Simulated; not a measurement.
Level of theory: DFT PBE, scalar-relativistic, plane waves, PAW. All cells share a 420 eV cutoff and Γ-centred k meshes spaced about 0.3 Å⁻¹ or finer (0.25 for metals, 2π included). No spin polarisation.

This relaxed ZnSn₂N₃ cell comes from a structure search over trial cells.

```cif
data_structure
_symmetry_space_group_name_H-M 'Imm2'
_symmetry_Int_Tables_number 44
_cell_length_a 3.5453
_cell_length_b 10.4279
_cell_length_c 4.8964
_cell_angle_alpha 90.000
_cell_angle_beta 90.000
_cell_angle_gamma 90.000
_cell_volume 181.02
loop_
_atom_site_label
_atom_site_type_symbol
_atom_site_symmetry_multiplicity
_atom_site_Wyckoff_symbol
_atom_site_fract_x
_atom_site_fract_y
_atom_site_fract_z
_atom_site_occupancy
Zn1 Zn 2 a 0.00000 0.00000 0.99118 1
Sn1 Sn 4 d 0.50000 0.16304 0.50165 1
N1 N 4 d 0.50000 0.33564 0.74722 1
N2 N 2 b 0.50000 0.00000 0.76108 1
```

Task: Does it survive phonon and random-displacement tests?

Result: As far as tested, yes. The phonons at Γ show no imaginary mode. (Phonon run: 10×10×10 k mesh, Gaussian smearing of 0.10 eV.) After random moves of the atoms it relaxes back. Other q points weren't tested. The optical modes at Γ run from 108 to 518 cm⁻¹. Around Zn lie 4 N at 2.10–2.12 Å; Sn has 4 N at 2.12–2.17 Å; N on a site of symmetry m has 1 Zn at 2.12 Å and 3 Sn at 2.16–2.17 Å; N on a site of symmetry mm2 is surrounded by 2 Zn at 2.10 Å and 2 Sn at 2.12 Å.

An odd number of electrons in the primitive cell allows no gap without spin; a larger cell or a magnetic state could open one. Phonons of metals hang on the k mesh and the smearing.

Wall-clock times, where recorded: PBE cell relaxation (6 atoms), 98 s on one thread; PBE phonon run, 5.6 min on 3 threads. They ran on AMD EPYC 9R45 (Zen 5). Launch command of the longer: `dft run input.yaml --threads 3 --pin off --max-ram 7680MiB --backend cpu --events-out ev --progress --plain --runs-dir out`. This isn't a like-for-like benchmark. The hosts were shared, so the times are rough. The program was a development build.
